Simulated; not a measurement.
The elements of this relaxed trial crystal are hidden behind letters.

```
lattice vectors (Å)
   3.6357    0.0000    0.0000
  -1.8178    3.1486    0.0000
   0.0000    0.0000   16.5363
fractional positions
X 0.3333 0.6667 0.3372
X 0.3333 0.6667 0.6527
X 0.6667 0.3333 0.1527
X 0.6667 0.3333 0.8372
Z 0.3333 0.6667 0.0036
Z 0.6667 0.3333 0.5036
Q 0.3333 0.6667 0.1157
Q 0.3333 0.6667 0.4779
Q 0.3333 0.6667 0.7930
Q 0.6667 0.3333 0.2930
Q 0.6667 0.3333 0.6157
Q 0.6667 0.3333 0.9779
```

Theory: DFT PBE, scalar-relativistic, plane waves, PAW. Settings of the last relaxation (12-atom cell): 420 eV, 12×12×2 k points, Gaussian smearing of 0.02 eV, no spin polarisation.

| Property | Result |
| --- | --- |
| Space group | P6_3mc (No. 186) |
| Conventional cell | a = 3.636 Å, c = 16.536 Å |
| Volume per atom | 15.77 Å³ |
| Density | 4.33 g/cm³ |
| Formation energy | −1.272 eV/atom |
| Gap on the 12×12×2 mesh of the 12-atom cell | 1.73 eV |

Energies are uncorrected and count from the elements' standard states at the same level.

Question: X is a d-block element of period 5, Z is a p-block element of period 3 and Q is a p-block element of period 2. Which elements are they?

Answer: X = Y, Z = Al, Q = N, so the formula is Y2AlN3. Density times volume gives a mean mass of 4.33 × 15.77/1.6605 = 41.1 u per atom, and this set has 41.1 u. Around Y on its first site lie 4 N at 2.22–2.33 Å; around Al lie 1 N at 1.85 Å, 3 N at 2.14 Å and 3 Y at 3.24 Å; N on its first site has 1 Al at 1.85 Å and 3 Y at 2.19 Å; 3 more sites not described. Other sets within the hints have nearly the same mass, so mass alone doesn't settle it; this one was computed.

Kohn–Sham gaps at this level usually fall short of measured ones. A structure relaxed within its symmetry needn't be a true minimum. Another cell of Y2AlN3 relaxed alike, in P-3m1, lies 61 meV/atom lower, so this cell isn't the stable form at this level.

Wall times, where recorded: PBE single point (12 atoms), 2.5 s; PBE cell relaxation (3 runs, 6 to 12 atoms), 19 to 46 s each. They ran on one thread of Intel Xeon 6975P-C (Granite Rapids). Launch command: `dft run input.yaml --threads 1 --pin off --max-ram 2560MiB --backend cpu --events-out ev --progress --plain --runs-dir out`. Each time covers all that its run computed. The hosts were shared with other jobs. The program was a development build.
